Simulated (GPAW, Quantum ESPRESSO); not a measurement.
# B K ELNES/XANES of BN (P6_3/mmc) from DFT, part 2 of 6

Aim: the B K edge of BN (P6_3/mmc) by two routes, a Lanczos recursion (XSpectra) and a sum over empty bands (GPAW), to see which features are robust.

Quantum ESPRESSO 7.5 and GPAW 26.7.0; core-hole supercells, plane-wave PAW LDA.

So far. Step 2 (Ground state of the crystal (Quantum ESPRESSO)): The mesh shows a gap of 4.10 eV, so the hole is first treated in a charged cell, without the excited electron. Step 3 (Spectrum without a core hole, B atom 3 (Quantum …): Main maxima below 24 eV (height): 1.2 eV (1.12), 7.6 eV (1.75), 11.0 eV (1.49), 13.6 eV (1.47), 16.4 eV (1.59) and 23.2 eV (2.53).

The database entry behind the starting cell differs from later determinations by our own check (about 0.3 % short, minor phase), so it need not match the best structure at ambient conditions.

**6. The atom with a core hole (Quantum ESPRESSO)**

Level of this step: all-electron atom with a core hole and its PAW potential, LDA, scalar-relativistic (Quantum ESPRESSO).

The final state has one core electron fewer, so a PAW data set is made for an atom with that hole.

B.lda-n-kjpaw-1sch.ld1.in

```
&input
   title='B', zed=5., rel=1, iswitch=3, dft='PZ',
   config='1s1 2s2 2p1'
/
&inputp
   file_pseudopw='B.lda-n-kjpaw-1sch.UPF', author='',
   lpaw=.true.,
   pseudotype=3,
   lloc=-1,
   rcloc=1.2,
   which_augfun='PSQ',
   rmatch_augfun_nc=.true.,
   nlcc=.true.,
   new_core_ps=.true.,
   rcore=0.9,
   tm=.true.,
   zval=4,
   lgipaw_reconstruction=.true., use_paw_as_gipaw=.true.
/
4
2S  1  0  2.00  0.00  1.00  1.20  0.0
2S  1  0  0.00  3.00  1.00  1.20  0.0
2P  2  1  1.00  0.00  1.00  1.40  0.0
2P  2  1  0.00  1.50  1.00  1.40  0.0
```

On the command line:

```sh
$ ld1.x < B.lda-n-kjpaw-1sch.ld1.in > B.lda-n-kjpaw-1sch.ld1.out
```

The program printed:

```text
     [... banner and references ...]
PAW data will be used for GIPAW calculation
     --------------------------- All-electron run ----------------------------

     B
     scalar relativistic calculation

     atomic number is  5.00
     dft =PZ   lsd =0 sic =0 latt =0  beta=0.20 tr2=1.0E-14
     Exchange-correlation= PZ
                           (   1   1   0   0   0   0   0)
     mesh =1059 r(mesh) = 101.04461 a.u. xmin = -7.00 dx = 0.01250
     1 Ry =  13.60569312 eV, c = 137.03599908

     n l     nl                  e(Ry)          e(Ha)          e(eV)
     1 0     1S 1( 1.00)       -17.0535        -8.5268      -232.0250
     2 0     2S 1( 2.00)        -1.7293        -0.8647       -23.5289
     2 1     2P 1( 1.00)        -1.3076        -0.6538       -17.7905

     final scf error:  4.4E-15 reached in  26 iterations

     Etot =     -33.644647 Ry,     -16.822323 Ha,    -457.758739 eV

     Ekin =      33.384661 Ry,      16.692330 Ha,     454.221450 eV
     Encl =     -75.747312 Ry,     -37.873656 Ha,   -1030.594678 eV
     Eh   =      13.238966 Ry,       6.619483 Ha,     180.125302 eV
     Exc  =      -4.520961 Ry,      -2.260481 Ha,     -61.510813 eV

     normalization and overlap integrals

     s(1S/1S) =  1.000000  <r> =   0.3121  <r2> =    0.1312  r(max) =   0.2051
     s(1S/2S) = -0.000100
     s(2S/2S) =  1.000000  <r> =   1.5801  <r2> =    2.9664  r(max) =   1.2720
     s(2P/2P) =  1.000000  <r> =   1.4946  <r2> =    2.7870  r(max) =   1.1086

     ------------------------ End of All-electron run ------------------------

     --------------------- Generating PAW atomic setup --------------------

      Generating local potential from pseudized AE potential:
      Matching radius rcloc =   1.2000

[...]
(   1   1   0   0   0   0   0)
     mesh =1059 r(mesh) = 101.04461 a.u. xmin = -7.00 dx = 0.01250
     1 Ry =  13.60569312 eV, c = 137.03599908

     n l     nl                  e(Ry)          e(Ha)          e(eV)
[...]
final scf error:  4.4E-15 reached in  26 iterations

     Etot =     -33.644647 Ry,     -16.822323 Ha,    -457.758739 eV

     Ekin =      33.384661 Ry,      16.692330 Ha,     454.221450 eV
     Encl =     -75.747312 Ry,     -37.873656 Ha,   -1030.594678 eV
     Eh   =      13.238966 Ry,       6.619483 Ha,     180.125302 eV
     Exc  =      -4.520961 Ry,      -2.260481 Ha,     -61.510813 eV

     normalization and overlap integrals

     s(1S/1S) =  1.000000  <r> =   0.3121  <r2> =    0.1312  r(max) =   0.2051
     s(1S/2S) = -0.000100
     s(2S/2S) =  1.000000  <r> =   1.5801  <r2> =    2.9664  r(max) =   1.2720
     s(2P/2P) =  1.000000  <r> =   1.4946  <r2> =    2.7870  r(max) =   1.1086

     ------------------------ End of All-electron run ------------------------

     ---------------------- Testing the pseudopotential ----------------------

     B
     scalar relativistic calculation

     atomic number is  5.00   valence charge is  4.00
     dft = SLA  PZ   NOGX NOGC   lsd =0 sic =0 latt =0  beta=0.20 tr2=1.0E-14
     mesh =1059 r(mesh) = 101.04461 xmin = -7.00 dx = 0.01250

     n l     nl             e AE (Ry)        e PS (Ry)    De AE-PS (Ry)
     1 0     2S   1( 2.00)       -1.72934       -1.72935        0.00001
     2 1     2P   1( 1.00)       -1.30758       -1.30759        0.00001

     eps = 4.6E-15  iter =  3

     Etot =     -33.644647 Ry,     -16.822323 Ha,    -457.758739 eV
     Etotps =   -11.680804 Ry,      -5.840402 Ha,    -158.925428 eV

     Ekin =       9.799723 Ry,       4.899861 Ha,     133.332021 eV
     Encl =     -22.224941 Ry,     -11.112471 Ha,    -302.385734 eV
     Ehrt =       5.265375 Ry,       2.632687 Ha,      71.639073 eV
     Ecxc =      -4.520960 Ry,      -2.260480 Ha,     -61.510788 eV
     (Ecc =      -0.176193 Ry,      -0.088096 Ha,      -2.397224 eV)

     ---------------------- End of pseudopotential test ----------------------
```

Run time: 0.87 s. Hardware: 1 MPI rank of Intel Xeon Platinum 8375C at 2.90GHz (Ice Lake), shared host; peak memory 0.12 GiB.

**7. Supercell with FCH, B atom 3 (Quantum ESPRESSO)**

The holes are 5.0 Å apart. The excited electron is left out and a uniform background balances the charge.

scf.in

```
&control
   calculation='scf', prefix='x', pseudo_dir='../pp', outdir='tmp', tprnfor=.true.
/
&system
   ibrav=0, nat=16, ntyp=3, nbnd=36
   ecutwfc=57, ecutrho=370
   occupations='fixed'
   tot_charge=1
/
&electrons
   conv_thr=1.6e-07, electron_maxstep=120
   mixing_beta=0.5
/
ATOMIC_SPECIES
N 1.0 N.lda-n-kjpaw.UPF
B0 1.0 B.lda-n-kjpaw-1sch.UPF
B 1.0 B.lda-n-kjpaw.UPF
CELL_PARAMETERS angstrom
  4.99648000 0.00000000 0.00000000
  -2.49824000 4.32707861 0.00000000
  0.00000000 0.00000000 6.63570000
ATOMIC_POSITIONS crystal
N    0.33333333 0.16666667 0.25000000
N    0.33333333 0.66666667 0.25000000
N    0.83333333 0.16666667 0.25000000
N    0.83333333 0.66666667 0.25000000
N    0.16666667 0.33333333 0.75000000
N    0.16666667 0.83333333 0.75000000
N    0.66666667 0.33333333 0.75000000
N    0.66666667 0.83333333 0.75000000
B0   0.33333333 0.16666667 0.75000000
B    0.33333333 0.66666667 0.75000000
B    0.83333333 0.16666667 0.75000000
B    0.83333333 0.66666667 0.75000000
B    0.16666667 0.33333333 0.25000000
B    0.16666667 0.83333333 0.25000000
B    0.66666667 0.33333333 0.25000000
B    0.66666667 0.83333333 0.25000000
K_POINTS automatic
4 4 3 0 0 0
```

On the command line:

```sh
$ OMP_NUM_THREADS=1 mpirun --oversubscribe --bind-to none -np 4 pw.x -nk 4 -in scf.in > scf.out
```

The program printed:

```text
     [... banner and references ...]
[banner, memory and clock lines left out]
using ibrav=0 with symmetry is DISCOURAGED, use correct ibrav instead

     G-vector sticks info

     bravais-lattice index     =            0
     lattice parameter (alat)  =       9.4420  a.u.
     unit-cell volume          =     968.1492 (a.u.)^3
     number of atoms/cell      =           16
     number of atomic types    =            3
     number of electrons       =        64.00
     number of Kohn-Sham states=           36
     kinetic-energy cutoff     =      57.0000  Ry
     charge density cutoff     =     370.0000  Ry
     scf convergence threshold =      1.6E-07
     mixing beta               =       0.5000
     number of iterations used =            8  plain     mixing
     Exchange-correlation= SLA  PZ   NOGX NOGC
                           (   1   1   0   0   0   0   0)

     celldm(1)=   9.441979  celldm(2)=   0.000000  celldm(3)=   0.000000
     celldm(4)=   0.000000  celldm(5)=   0.000000  celldm(6)=   0.000000

     crystal axes: (cart. coord. in units of alat)
               a(1) = (   1.000000   0.000000   0.000000 )
               a(2) = (  -0.500000   0.866025   0.000000 )
               a(3) = (   0.000000   0.000000   1.328075 )

     reciprocal axes: (cart. coord. in units 2 pi/alat)
               b(1) = (  1.000000  0.577350 -0.000000 )
               b(2) = (  0.000000  1.154701  0.000000 )
               b(3) = (  0.000000 -0.000000  0.752970 )

     ../pp/N.lda-n-kjpaw.UPF
     Pseudo is Projector augmented-wave + core cor, Zval =  5.0
     Shape of augmentation charge: PSQ
     Using radial grid of 1085 points,  4 beta functions with:
                l(1) =   0
[...]
total energy              =    -311.45336186 Ry
     estimated scf accuracy    <       0.00000026 Ry

     iteration #  9     ecut=    57.00 Ry     beta= 0.50
     Davidson diagonalization with overlap
     ethr =  4.01E-10,  avg # of iterations =  3.8

     negative rho (up, down):  8.737E-03 0.000E+00

     End of self-consistent calculation

          k = 0.0000 0.0000 0.0000 (  7015 PWs)   bands (ev):

   -14.9857 -11.9853 -11.9853 -11.8259 -11.0068  -8.7054  -8.7054  -8.6972
    -7.4609  -5.8240  -5.8240  -3.1941  -3.1912  -3.1911  -2.6576  -2.0943
    -2.0943  -1.2372   0.5751   1.4133   1.4133   1.5318   1.5362   1.5362
     2.0412   2.0412   2.0526   4.3637   4.3637   4.6420   4.6420   4.6929
     5.9978   8.3455   8.3455   9.6071

     [... bands of 7 further k-points ...]

     highest occupied, lowest unoccupied level (ev):     5.3055    5.9562

!    total energy              =    -311.45336196 Ry
     total all-electron energy =     -1252.083995 Ry
     estimated scf accuracy    <       0.00000005 Ry

     The total energy is the sum of the following terms:
     one-electron contribution =     -64.03690166 Ry
     hartree contribution      =      66.10409545 Ry
     xc contribution           =     -69.82126399 Ry
     ewald contribution        =    -150.43101806 Ry
     one-center paw contrib.   =     -93.26827370 Ry

     convergence has been achieved in   9 iterations

     negative rho (up, down):  8.737E-03 0.000E+00

     Forces acting on atoms (cartesian axes, Ry/au):

     atom    1 type  1   force =    -0.00000000   -0.00000000    0.00000000
     atom    2 type  1   force =    -0.00054580   -0.00031512    0.00000000
     atom    3 type  1   force =     0.00000000    0.00063023    0.00000000
[...]
atom   15 type  3   force =    -0.00086392   -0.00049878    0.00000000
     atom   16 type  3   force =     0.00000000    0.00000000    0.00000000

     Total force =     0.228374     Total SCF correction =     0.000334

     XML data file, charge density, pseudopotentials, collected wavefunctions
```

Wall time 20 s (4 MPI ranks); peak memory 0.16 GiB.

Energy with the hole: -17035.471 eV, cores included.

[end of part 2 of 6]

[Banner, clock and machine lines of the logs are left out without a mark of their own.]

[Logs are printed without paths, hosts, clocks, repeated set-up lines and the standing remarks that a program may print on its own settings, such as how far it seeks lower states.]

[Hosts, paths, dates, database ids (printed as entryN), source tags and the programs' standing remarks are cut or masked in the printed files.]

[Lists of maxima count a maximum above −3 eV only where it reaches 4 % of the highest in the window and stands out from its surroundings by 2 % of it (1.5 % where it reaches 55 %); shoulders and weaker maxima are passed over, and of the rest the first, up to two pre-edge ones and the few strongest are named.]
